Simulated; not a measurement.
**Relaxing K2Y**

The calculation used an electronic-structure code, DFT PBE, scalar-relativistic, plane waves, PAW. Cutoff 420 eV, Γ-centred k mesh, Gaussian smearing, no spin polarisation in the final step.

K2Y was placed on the AlB2 structure type (P6/mmm, No. 191), with Y in place of Al, K in place of B, at a guessed volume.

```xyz
3
Lattice="4.6459 0.0000 0.0000 -2.3229 4.0235 0.0000 0.0000 0.0000 5.0163" Properties=species:S:1:pos:R:3 pbc="T T T"
K     0.0000    2.6823    2.5082
K     2.3229    1.3412    2.5082
Y     0.0000    0.0000    0.0000
```

Steps on the 6×6×4 mesh (3 atoms). 12 of 14 steps are shown, and the free energy counts from the last. Trial steps that were taken back and renewals of the plane-wave basis can be among the rows.

```csv
step,ΔF (meV/atom),V (Å³/atom),P (GPa)
1,815.3,31.26,10.10
2,603.5,35.28,5.94
3,470.8,39.14,3.42
5,315.9,43.75,1.39
6,249.8,44.92,0.83
7,199.8,45.28,0.45
8,164.5,44.88,0.24
9,143.3,43.98,0.07
10,141.9,43.12,-0.04
12,17.4,47.36,0.67
13,0.1,48.93,0.27
14,0.0,48.93,0.27
```

Steps on the 12×12×12 mesh (3 atoms). 4 of 4 steps are shown, and the free energy counts from the last.

```json
{"step": "1", "ΔF (meV/atom)": "2.2", "V (Å³/atom)": "48.93", "P (GPa)": "0.29"}
{"step": "2", "ΔF (meV/atom)": "1.1", "V (Å³/atom)": "49.36", "P (GPa)": "0.20"}
{"step": "3", "ΔF (meV/atom)": "0.0", "V (Å³/atom)": "50.34", "P (GPa)": "0.01"}
{"step": "4", "ΔF (meV/atom)": "0.0", "V (Å³/atom)": "50.34", "P (GPa)": "0.01"}
```

A final relaxation ran on a 12×12×12 mesh. The relaxed crystal, P6/mmm (No. 191):

```cif
data_structure
_symmetry_space_group_name_H-M 'P6/mmm'
_symmetry_Int_Tables_number 191
_cell_length_a 6.8596
_cell_length_b 6.8596
_cell_length_c 3.7061
_cell_angle_alpha 90.000
_cell_angle_beta 90.000
_cell_angle_gamma 120.000
_cell_volume 151.02
loop_
_atom_site_label
_atom_site_type_symbol
_atom_site_symmetry_multiplicity
_atom_site_Wyckoff_symbol
_atom_site_fract_x
_atom_site_fract_y
_atom_site_fract_z
_atom_site_occupancy
K1 K 2 d 0.33333 0.66667 0.50000 1
Y1 Y 1 a 0.00000 0.00000 0.00000 1
```

```yaml
Volume_per_atom: 50.34 Å³
Density: 1.84 g/cm³
Energy_over_the_elements: 0.55 eV/atom
Gap_on_the_12×12×12_mesh: 0 eV (a metal)
```

Energies over the elements count from the elements' standard structures at the same level, with no empirical corrections.

The final run used a 12×12×12 mesh on its 3-atom cell and 0.10 eV smearing. For metals, differences of a few meV/atom aren't resolved.

A later test with randomly moved atoms came back to it.

Cost: 6 runs of about 8 core-minutes in all, on Arm Neoverse V1 (shared hosts).